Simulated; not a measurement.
## B started on a N site in zincblende BN, 64 atoms, charge +1

All numbers come from an electronic-structure code (PAW, plane waves, no spin–orbit coupling) at the single k point (¼, ¼, ¼) without its symmetry partners. The atoms were relaxed with PBEsol in a fixed cell; other functionals are single points on those atoms unless said otherwise. The valence top and gap of the host come from its small cell on a dense mesh, with the band extrema sought between the mesh points, lined up by the mean potential, PBEsol gap 4.30 eV, HSE06 gap 5.80 eV. The charge correction uses an assumed dielectric constant of 7.1.

Cell: a = 7.212 Å, b = 7.212 Å, c = 7.212 Å, α = 90.00°, β = 90.00°, γ = 90.00°.

Nearest atoms after relaxation, from the placed atom (for vacancies from the middle of the vacant sites): B at 1.58 Å, B at 1.68 Å, B at 1.68 Å, B at 1.97 Å, N at 2.40 Å, N at 2.40 Å, N at 2.40 Å, N at 2.56 Å.

Chemical potentials μ are those of reference phases of the elements at zero temperature by the same functional (the usual solids, diamond for C, grey Sn, and the molecules H2, N2, O2, F2, Cl2, Br2 and S8).

```csv
functional,E(defect) − E(host) − Σ nμ + q·E_VBM (eV),monopole (eV),alignment (eV),formation energy at E_F = VBM (eV),moment (μB),"wall time, shared host"
PBEsol,6.85,0.40,-0.20,7.05,1.0,60 s on 7 threads of Neoverse-V2 (relaxation)
HSE06,6.37,0.40,-0.18,6.59,1.0,99 s on 7 threads of Neoverse-V2
```

How does the monopole term follow by hand for this cubic cell?

q²·α·e²/(4πε₀)/(2εL) with the Madelung constant α = 2.837 and e²/4πε₀ = 14.40 eV·Å: 1 × 2.837 × 14.40 / (2 × 7.1 × 7.212) = 0.40 eV.

HSE06 one-electron levels near the gap (the ten most localised at most), from the host's valence top, not corrected for the charge's images:

```
level (eV)  spin  filling  atoms sharing it  element of the atom with most weight
      0.21    up     1.00               7.7                                     B
      0.38  down     1.00               7.0                                     B
      0.51    up     1.00              11.8                                     B
      2.53  down     0.00               6.8                                     B
      2.85    up     0.00               6.7                                     B
      3.00  down     0.00               6.9                                     B
```

All elements are taken at their own reference at once; growth conditions shift these energies, within the limits that competing phases set.

One k point and a cell of this size can leave errors of several tenths of an eV in such numbers.
